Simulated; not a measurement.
# Equation of state of nickel, bcc

Theory: DFT, BLYP, plane waves (420 eV) with PAW, scalar-relativistic. (PAW data from PBE, frozen cores regenerated.)

The cell is scaled uniformly from the relaxed one, with fractional coordinates and shape fixed. Energies are extrapolated to zero smearing, pressures are those at the given smearing. Magnetic state: ferromagnetic.

| V (Å³/atom) | E − E₀ (meV/atom) | P (GPa) | sphere moment (μB) |
| --- | --- | --- | --- |
| 10.163 | 108.5 | 28.43 | 0.47 |
| 10.625 | 44.1 | 16.69 | 0.51 |
| 11.087 | 10.0 | 7.39 | 0.55 |
| 11.549 | 0.0 | 0.04 | 0.58 |
| 12.011 | 8.9 | -5.75 | 0.60 |
| 12.473 | 32.6 | -10.30 | 0.63 |
| 12.935 | 68.0 | -13.88 | 0.65 |

(1) Fit a third-order Birch-Murnaghan equation.

## Answers

(1) V₀ = 11.54 Å³/atom, B₀ = 163 GPa, B₀′ = 5.0.

Time and hardware: 7 timed runs behind this (BLYP equation of state) took 1.4 to 1.9 s of wall time each (median 1.4 s), on 2 threads (processor not recorded). The program was a development build.
